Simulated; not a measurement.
Crystal: CuS.

```
CELL_PARAMETERS angstrom
3.43555 0.00000 0.00000
-1.71777 2.97527 0.00000
0.00000 0.00000 3.35293
ATOMIC_POSITIONS crystal
Cu 0.00000 0.00000 0.00000
S 0.66667 0.33333 0.50000
```

Measurements of this composition are mostly on another form, of space group No. 194.

Base run:

| Quantity | Value |
| --- | --- |
| Program | unnamed code |
| Functional | r2SCAN |
| Potentials or basis | built-in PAW |
| Cutoff | 500 eV |
| Density cutoff | 2000 eV |
| k mesh | 6 × 6 × 6 |
| Occupations | gaussian, width 0.05 eV |
| Spin | collinear spin, ferromagnetic start |
| Starting moments | [0.6, 0.0] μB |
| Hubbard terms | Cu d U = 5 eV |

Its results: band gap on the k mesh none (metal or under the smearing width); pressure -9.3 GPa; net moment 0.25 μB per cell; site moments Cu +0.06; S +0.16 μB.

Problem. The run is repeated on the same cell with these changes: hubbard terms from Cu d U = 5 eV to Cu d U = 7 eV. What comes out?

Solution. Band gap on the k mesh none (metal or under the smearing width); pressure -8.4 GPa; net moment 0.26 μB per cell; site moments Cu +0.05; S +0.18 μB.

Caveats: the magnetic or orbital state may not be the lowest; the PAW data sets come from PBE, with cores solved anew for the run's functional, which leaves a small shift of forces and pressure.

Not every run made on this cell is shown here.

Run times: of two timed runs behind this (r2SCAN+U single point; inputs of 2 atoms), the shorter needed 10 s of wall time and the longer 14 s, on 2 threads of Arm Neoverse V1. Launch command: `dft run input.yaml --threads 2 --pin off --max-ram 5632MiB --backend cpu --events-out ev --progress --plain --runs-dir out`. The hosts were shared, and the program was a development build.
